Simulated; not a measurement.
# linear In chain: how converged is the conductance?, part 3 of 4

Wanted: the settings that a converged conductance needs.

DFT PBE, plane waves, PAW; relaxation of a chain's period (the session's first sound run).

So far, conductance of the junction (G₀): step 3 (transmission, lattice sites 14, setting base run) 2.04; step 5 (10 atoms, lattice sites 10) 1.98; step 6 (22 atoms, lattice sites 22) 2.02. Also conductance of the lead as this run defines it (G₀): step 3 3.00.

## 7. The open system, box width 5 Å

Level of this step: DFT PBE, plane waves, PAW; transmission of a junction in a chain.

System of this step: linear In chain, one atom replaced by C. The cell holds 14 atoms: 13 In and 1 C. Its edges and angles: a = 5.000 Å, b = 5.000 Å, c = 39.304 Å, α = 90.0°, β = 90.0°, γ = 90.0°. The structure's axis is c.

From the base run, the box is changed in width: a narrow box couples the chain to its images, a wide one costs plane waves.

input.yaml reads:

```yaml
crystal:
  lattice:
    - [5.0, 0.0, 0.0]
    - [0.0, 5.0, 0.0]
    - [0.0, 0.0, 39.3038105799]
  atoms:
    - { symbol: In, position: [0.5, 0.5, 0.0] }
    - { symbol: In, position: [0.5, 0.5, 0.073587577] }
    - { symbol: In, position: [0.5, 0.5, 0.147175154] }
    - { symbol: In, position: [0.5, 0.5, 0.220762731] }
    - { symbol: In, position: [0.5, 0.5, 0.294350308] }
    - { symbol: In, position: [0.5, 0.5, 0.367937885] }
    - { symbol: In, position: [0.5, 0.5, 0.441525462] }
    - { symbol: C, position: [0.5, 0.5, 0.5] }
    - { symbol: In, position: [0.5, 0.5, 0.558474538] }
    - { symbol: In, position: [0.5, 0.5, 0.632062115] }
    - { symbol: In, position: [0.5, 0.5, 0.705649692] }
    - { symbol: In, position: [0.5, 0.5, 0.779237269] }
    - { symbol: In, position: [0.5, 0.5, 0.852824846] }
    - { symbol: In, position: [0.5, 0.5, 0.926412423] }
kpoints:
  mp_grid: { grid: [1, 1, 4] }
scf:
  occupations: { method: fermi_dirac, width: 0.05 }
hamiltonian:
  xc: pbe
output:
  transmission:
    e_range: [-2, 2]
    de: 0.035
    kmesh: [1, 1]
    reduced_basis: true
    leads: [[13, 0]]
  write_potential: true
  write_density: true
  volumetric_format: npy
```

Run with:

```bash
$ dft run input.yaml --threads 4 --pin off --max-ram 8192MiB --backend cpu --events-out ev --progress --plain --runs-dir out
```

Numbers of over 12 decimals in the logs are rounded to 6 here.

The log of the run:

```text
[...]
Crystal: 14 atoms, lattice volume = 982.595 Å³
Basis set: ecut = 420 eV, 19319 PW (Γ)
Bands: 104, of which v1, the nominal top of the filled ones, is band 87 counted from 1 (86 counted from 0)
Symmetry: 16 space group operations
[...]
k-points: 3 of 4
[...]
SCF iter   1: F=—  HF=-73002.557509 eV  |F-HF|=—  |Δ(HF+E_count)|=         —  Δρ=1.70e-2  dr2=1.65e1  ethr=1.77e-3  ⟨swp⟩=5.7  Hψ=1133  notcnv=0
[...]
SCF iter  17: F=-73001.989625 eV  HF=-73001.989625 eV  |F-HF|=2.77e-8  |Δ(HF+E_count)|=   2.27e-8  Δρ=9.29e-7  dr2=4.14e-8  ethr=5.78e-11  ⟨swp⟩=11.0  Hψ=846  notcnv=0
SCF 1 converged in 17 iterations: F = -73001.989625 eV  dr2 = 4.14e-8
[...]
transmission: 49 of 294 steps passed
transmission: 98 of 294 steps passed
[...]
transmission: 294 of 294 steps passed
WARN: The input density's exchange-correlation potential varies sharply where the density is thin. Do not read a vacuum level from v_tot or v_xc, or from such a field of the output density. On a cell that repeats whose density bears no net charge and no dipole along the vacuum's axis use v_es (v_loc + v_h of the components); under efield.dipole_correction with no amplitude use v_es + v_field, which holds any external [...]
SCF converged after 17 iterations
Free energy (F): -73001.989625 eV
[...]
Internal energy: -73001.697791 eV  (E = F + TS)
E sigma→0 (E₀):  -73001.843708 eV
Entropy (-TS):   -0.291834 eV (-20.845 meV/atom)
Fermi energy:    2.283478 eV
[...]
--- Band table (eV) ---
  k-point 0: bands = [... 83 lower, 2.0977, 2.2231, 2.2231, 2.2689, 2.2689, 2.4948, 2.4948, 2.6392, ... 13 higher]
  k-point 1: bands = [... 83 lower, 2.0997, 2.2033, 2.2033, 2.3023, 2.3023, 2.4547, 2.4547, 2.6824, ... 13 higher]
  k-point 2: bands = [... 83 lower, 2.1594, 2.1909, 2.1909, 2.3394, 2.3394, 2.3884, 2.4110, 2.4110, ... 13 higher]
--- Transmission ---
  basis      : 221 plane waves across, 49 finite elements along
  points     : 1, standing for a mesh of 1 x 1
  unconverged: the k-mesh may be too coarse, since an axis without vacuum has one point: set a kmesh with more there, and mesh_tolerance
[...]
filled         : 16.5 meV over the level at which it is neutral
    channels       : 3.000000e0 a spin
[...]
junction   : crystal 0 to crystal 0, 1.45 to 37.86 Å
    transmission   : 2.118811e0 a spin
[...]
conductance    : 6.2327e14 S/m² at 300 K (6.2911e14 on every other energy)
[...]
resistance     : 5.2323e-4 Ω µm² beyond half of each lead's own
```

The job ended after 25 s (4 threads of Intel Xeon Platinum 8488C (Sapphire Rapids), shared host; peak memory 1.8 GiB; 88 s of CPU time).

The run finished; it serves as a test, and its numbers are not taken as the result.

Side by side:

```tsv
quantity	this run	sound run	difference
energy at zero smearing (eV)	-73001.84	-73002.23	0.388
transmission at the energy nearest the Fermi level, one spin	2.1188	2.1017	0.0171
step of the lead's Hamiltonian (meV)	14	5.7	8.3
conductance of the lead as this run defines it (G₀)	2.9843	2.9986	-0.0143
conductance of the junction (G₀)	2.0110	2.0434	-0.0324
```

One result that differs is the step of the lead's Hamiltonian, 14 meV against 5.7 meV.

## 8. Transmission, box width 6 Å

From the base run, the box is changed in width: a narrow box couples the chain to its images, a wide one costs plane waves.

The cell differs from the one that the last finished run ended in (a 5.000 → 6.000 Å, b 5.000 → 6.000 Å).

Changes to input.yaml since step 7:

```diff
@@ -2,4 +2,4 @@
   lattice:
-    - [5.0, 0.0, 0.0]
-    - [0.0, 5.0, 0.0]
+    - [6.0, 0.0, 0.0]
+    - [0.0, 6.0, 0.0]
     - [0.0, 0.0, 39.3038105799]
```

The log of the run:

```text
[...]
Crystal: 14 atoms, lattice volume = 1414.937 Å³
Basis set: ecut = 420 eV, 27567 PW (Γ)
Bands: 104, of which v1, the nominal top of the filled ones, is band 87 counted from 1 (86 counted from 0)
Symmetry: 16 space group operations
[...]
k-points: 3 of 4
[...]
basis      : 317 plane waves across, 49 finite elements along
  points     : 1, standing for a mesh of 1 x 1
[...]
filled         : 16.7 meV over the level at which it is neutral
    channels       : 3.000000e0 a spin
[...]
junction   : crystal 0 to crystal 0, 1.45 to 37.86 Å
    transmission   : 2.144442e0 a spin
[...]
conductance    : 4.4610e14 S/m² at 300 K (4.4509e14 on every other energy)
[...]
resistance     : 6.9115e-4 Ω µm² beyond half of each lead's own
[key lines of the parts left out:]
SCF converged after 13 iterations
Free energy (F): -73001.201775 eV
Fermi energy:    0.251265 eV
```

Wall time 33 s (4 threads); peak memory 2.5 GiB.

Table of transmission, one spin by energy, zero at the Fermi level:

```tsv
energy (eV)	transmission, one spin
-2.000	0
-1.895	0
-1.790	0
-1.685	0
-1.615	0
-1.510	0.794
-1.405	0.857
-1.300	0.867
-1.195	0.868
-1.090	0.866
-0.985	0.863
-0.915	0.860
-0.810	0.856
-0.705	0.851
-0.600	0.847
-0.495	0.842
-0.390	0.837
-0.285	0.831
-0.215	0.828
-0.110	1.62
-0.005	2.14
0.100	1.90
0.205	1.62
0.310	1.47
0.415	1.39
0.485	1.36
0.590	1.33
0.695	1.32
0.800	1.32
0.905	1.32
1.010	1.33
1.115	1.35
1.185	1.35
1.290	1.37
1.395	1.39
1.500	1.41
1.605	1.44
1.710	1.47
1.815	1.50
1.885	1.53
```

The conductance is 2.07 G₀, with 3 channels a spin open in the lead. The conductance lies +1.4 % from that of the first transmission run. The cell's energy moves by +1.16 eV against the base run, a measure of how much the chain feels its images. The lead's Hamiltonian steps by 5.0 meV, which the program lets pass, though it counts in the error estimate.

## 9. The open system, box width 10 Å

From the base run, the box is changed in width: a narrow box couples the chain to its images, a wide one costs plane waves.

The cell differs from that of the last finished run only in the vacuum's length (a 6.000 → 10.000 Å, b 6.000 → 10.000 Å).

Changes to input.yaml since step 8:

```diff
@@ -2,4 +2,4 @@
   lattice:
-    - [6.0, 0.0, 0.0]
-    - [0.0, 6.0, 0.0]
+    - [10.0, 0.0, 0.0]
+    - [0.0, 10.0, 0.0]
     - [0.0, 0.0, 39.3038105799]
```

The log of the run:

```text
[...]
Crystal: 14 atoms, lattice volume = 3930.381 Å³
Basis set: ecut = 420 eV, 76927 PW (Γ)
Bands: 104, of which v1, the nominal top of the filled ones, is band 87 counted from 1 (86 counted from 0)
Symmetry: 16 space group operations
[...]
k-points: 3 of 4
[...]
basis      : 877 plane waves across, 49 finite elements along
  points     : 1, standing for a mesh of 1 x 1
[...]
filled         : 13.1 meV over the level at which it is neutral
    channels       : 3.000000e0 a spin
[...]
junction   : crystal 0 to crystal 0, 1.45 to 37.86 Å
    transmission   : 2.056696e0 a spin
[...]
conductance    : 1.5504e14 S/m² at 300 K (1.5475e14 on every other energy)
[...]
resistance     : 2.1466e-3 Ω µm² beyond half of each lead's own
[key lines of the parts left out:]
SCF converged after 14 iterations
Free energy (F): -73002.982290 eV
Fermi energy:    -2.443593 eV
```

It took 2.8 min on 4 threads; peak memory 6.5 GiB.

The conductance is 2.00 G₀, with 3 channels a spin open in the lead. The conductance lies -2.1 % from that of the first transmission run. The cell's energy moves by -0.62 eV against the base run, a measure of how much the chain feels its images. The lead's Hamiltonian steps by 4.9 meV, which the program lets pass, though it counts in the error estimate.

## 10. The open system, 14 atoms, cutoff 250 eV

From the base run, the cutoff is changed: it sets the number of plane waves, and with it time and memory. Against the base run, the cutoff is 250 eV against 420.

Changes to input.yaml since step 9:

```diff
@@ -2,4 +2,4 @@
   lattice:
-    - [10.0, 0.0, 0.0]
-    - [0.0, 10.0, 0.0]
+    - [7.5, 0.0, 0.0]
+    - [0.0, 7.5, 0.0]
     - [0.0, 0.0, 39.3038105799]
@@ -36 +36,3 @@
   volumetric_format: npy
+basis:
+  ecutwfc: "250 eV"
```

The log of the run:

```text
Warning: basis.ecutwfc = 250 eV is below the records' recommended 420 eV, and the density's cutoff is lower with it unless basis.ecutrho_ratio is high enough to keep the records' density cutoff: compare with a run at a higher cutoff
[...]
Crystal: 14 atoms, lattice volume = 2210.839 Å³
Basis set: ecut = 250 eV, 19921 PW (Γ)
Bands: 104, of which v1, the nominal top of the filled ones, is band 87 counted from 1 (86 counted from 0)
Symmetry: 16 space group operations
[...]
k-points: 3 of 4
[...]
SCF iter   1: F=—  HF=-72990.538075 eV  |F-HF|=—  |Δ(HF+E_count)|=         —  Δρ=9.28e-3  dr2=3.11e0  ethr=1.77e-3  ⟨swp⟩=5.0  Hψ=1002  notcnv=0  defer=1
[...]
SCF iter  13: F=-72990.134875 eV  HF=-72990.134875 eV  |F-HF|=1.37e-8  |Δ(HF+E_count)|=   1.13e-8  Δρ=5.32e-7  dr2=1.85e-8  ethr=5.78e-11  ⟨swp⟩=11.0  Hψ=697  notcnv=0
SCF 1 converged in 13 iterations: F = -72990.134875 eV  dr2 = 1.85e-8
[...]
transmission: 38 of 228 steps passed
transmission: 76 of 228 steps passed
[...]
transmission: 228 of 228 steps passed
[...]
SCF converged after 13 iterations
Free energy (F): -72990.134875 eV
[...]
Internal energy: -72989.878498 eV  (E = F + TS)
E sigma→0 (E₀):  -72990.006686 eV
Entropy (-TS):   -0.256377 eV (-18.313 meV/atom)
Fermi energy:    -1.291216 eV
[...]
--- Band table (eV) ---
  k-point 0: bands = [... 83 lower, -1.4194, -1.3696, -1.3696, -1.3539, -1.1436, -1.1436, -1.1084, -1.0220, ... 13 higher]
  k-point 1: bands = [... 83 lower, -1.4380, -1.4380, -1.3379, -1.3379, -1.1884, -1.1884, -0.9713, -0.9713, ... 13 higher]
  k-point 2: bands = [... 83 lower, -1.4479, -1.4479, -1.2988, -1.2988, -1.2347, -1.2347, -0.9190, -0.9190, ... 13 higher]
--- Transmission ---
  basis      : 293 plane waves across, 38 finite elements along
  points     : 1, standing for a mesh of 1 x 1
[...]
filled         : 33.1 meV over the level at which it is neutral
    channels       : 3.000000e0 a spin
[...]
junction   : crystal 0 to crystal 0, 1.45 to 37.86 Å
    transmission   : 1.914218e0 a spin
[...]
conductance    : 2.5764e14 S/m² at 300 K (2.5721e14 on every other energy)
[...]
resistance     : 1.4608e-3 Ω µm² beyond half of each lead's own
```

It took 23 s on 4 threads; peak memory 1.9 GiB; 80 s of CPU time.

The run finished; it serves as a test, and its numbers are not taken as the result.

Side by side:

```tsv
quantity	this run	sound run	difference
energy at zero smearing (eV)	-72990.01	-73002.23	12.2
transmission at the energy nearest the Fermi level, one spin	1.9142	2.1017	-0.188
step of the lead's Hamiltonian (meV)	5.9	5.7	0.200
conductance of the lead as this run defines it (G₀)	2.9993	2.9986	7.3e-4
conductance of the junction (G₀)	1.8704	2.0434	-0.173
```

One result that differs is the transmission at the energy nearest the Fermi level, one spin, 1.91 against 2.10.

## 11. Transmission between the leads, 14 atoms, cutoff 330 eV

From the base run, the cutoff is changed: it sets the number of plane waves, and with it time and memory. Against the base run, the cutoff is 330 eV against 420.

Changes to input.yaml since step 10:

```diff
@@ -37,2 +37,2 @@
 basis:
-  ecutwfc: "250 eV"
+  ecutwfc: "330 eV"
```

The log of the run:

```text
[...]
Crystal: 14 atoms, lattice volume = 2210.839 Å³
Basis set: ecut = 330 eV, 30037 PW (Γ)
Bands: 104, of which v1, the nominal top of the filled ones, is band 87 counted from 1 (86 counted from 0)
Symmetry: 16 space group operations
[...]
k-points: 3 of 4
[...]
basis      : 385 plane waves across, 44 finite elements along
  points     : 1, standing for a mesh of 1 x 1
[...]
filled         : 13.9 meV over the level at which it is neutral
    channels       : 3.000000e0 a spin
[...]
junction   : crystal 0 to crystal 0, 1.45 to 37.86 Å
    transmission   : 2.072101e0 a spin
[...]
conductance    : 2.7754e14 S/m² at 300 K (2.7700e14 on every other energy)
[...]
resistance     : 1.1825e-3 Ω µm² beyond half of each lead's own
[key lines of the parts left out:]
SCF converged after 13 iterations
Free energy (F): -73002.194583 eV
Fermi energy:    -1.310178 eV
```

Run time: 28 s. Hardware: 4 threads; peak memory 2.7 GiB; 98 s of CPU time.

Table of transmission, one spin by energy, zero at the Fermi level:

energy (eV), transmission, one spin and a bar:
```
    -2.00       0.92 #############
    -1.90       0.90 #############
    -1.79       0.59 ########
    -1.69       0.00 
    -1.58       0.00 
    -1.48       0.00 
    -1.37       0.00 
    -1.23       0.64 #########
    -1.12       0.77 ###########
    -1.02       0.80 ############
    -0.92       0.81 ############
    -0.81       0.82 ############
    -0.70       0.82 ############
    -0.60       0.82 ############
    -0.49       0.82 ############
    -0.39       0.82 ############
    -0.28       0.81 ############
    -0.18       0.91 #############
    -0.07       1.96 ############################
    -0.01       2.07 ##############################
     0.07       1.93 ############################
     0.17       1.67 ########################
     0.28       1.51 ######################
     0.38       1.43 #####################
     0.48       1.39 ####################
     0.59       1.37 ####################
     0.69       1.37 ####################
     0.80       1.37 ####################
     0.91       1.38 ####################
     1.01       1.39 ####################
     1.11       1.41 ####################
     1.22       1.43 #####################
     1.36       1.45 #####################
     1.47       1.48 #####################
     1.57       1.50 ######################
     1.68       1.53 ######################
     1.78       1.57 #######################
     1.89       1.61 #######################
     1.99       1.65 ########################
```

The conductance is 2.01 G₀, with 3 channels a spin open in the lead. The conductance lies -1.4 % from that of the first transmission run. The lead's Hamiltonian steps by 5.7 meV, which the program lets pass, though it counts in the error estimate.

## 12. Transmission, 14 atoms, cutoff 550 eV

From the base run, the cutoff is changed: it sets the number of plane waves, and with it time and memory. Against the base run, the cutoff is 550 eV against 420.

Changes to input.yaml since step 11:

```diff
@@ -37,2 +37,2 @@
 basis:
-  ecutwfc: "330 eV"
+  ecutwfc: "550 eV"
```

The log of the run:

```text
[...]
Crystal: 14 atoms, lattice volume = 2210.839 Å³
Basis set: ecut = 550 eV, 64815 PW (Γ)
Bands: 104, of which v1, the nominal top of the filled ones, is band 87 counted from 1 (86 counted from 0)
Symmetry: 16 space group operations
[...]
k-points: 3 of 4
[...]
basis      : 657 plane waves across, 57 finite elements along
  points     : 1, standing for a mesh of 1 x 1
[...]
filled         : 13.1 meV over the level at which it is neutral
    channels       : 3.000000e0 a spin
[...]
junction   : crystal 0 to crystal 0, 1.45 to 37.86 Å
    transmission   : 2.103657e0 a spin
[...]
conductance    : 2.8172e14 S/m² at 300 K (2.8118e14 on every other energy)
[...]
resistance     : 1.1290e-3 Ω µm² beyond half of each lead's own
[key lines of the parts left out:]
SCF converged after 14 iterations
Free energy (F): -73002.378811 eV
Fermi energy:    -1.310986 eV
```

It took 94 s on 4 threads; peak memory 5.5 GiB; 5.1 min of CPU time.

Transmission, one spin against energy, zero at the Fermi level:

energy (eV), transmission, one spin and a bar:
```
   -2.000       0.92 #############
   -1.790       0.61 #########
   -1.615       0.00 
   -1.405       0.00 
   -1.195       0.72 ##########
   -0.985       0.81 ############
   -0.810       0.82 ############
   -0.600       0.82 ############
   -0.390       0.82 ############
   -0.215       0.81 ############
   -0.005       2.10 ##############################
    0.205       1.63 #######################
    0.415       1.43 ####################
    0.590       1.38 ####################
    0.800       1.38 ####################
    1.010       1.40 ####################
    1.185       1.43 ####################
    1.395       1.47 #####################
    1.605       1.52 ######################
    1.815       1.59 #######################
```

The conductance is 2.05 G₀, with 3 channels a spin open in the lead. The conductance lies +0.1 % from that of the first transmission run. The lead's Hamiltonian steps by 5.7 meV, which the program lets pass, though it counts in the error estimate.

(Part 3 of 4 ends here.)

[Logs are printed without paths, hosts, clocks, repeated set-up lines and the standing remarks that a program may print on its own settings, such as how far it seeks lower states.]

[Hosts, paths, dates, database ids (printed as entryN), source tags and the programs' standing remarks are cut or masked in the printed files.]
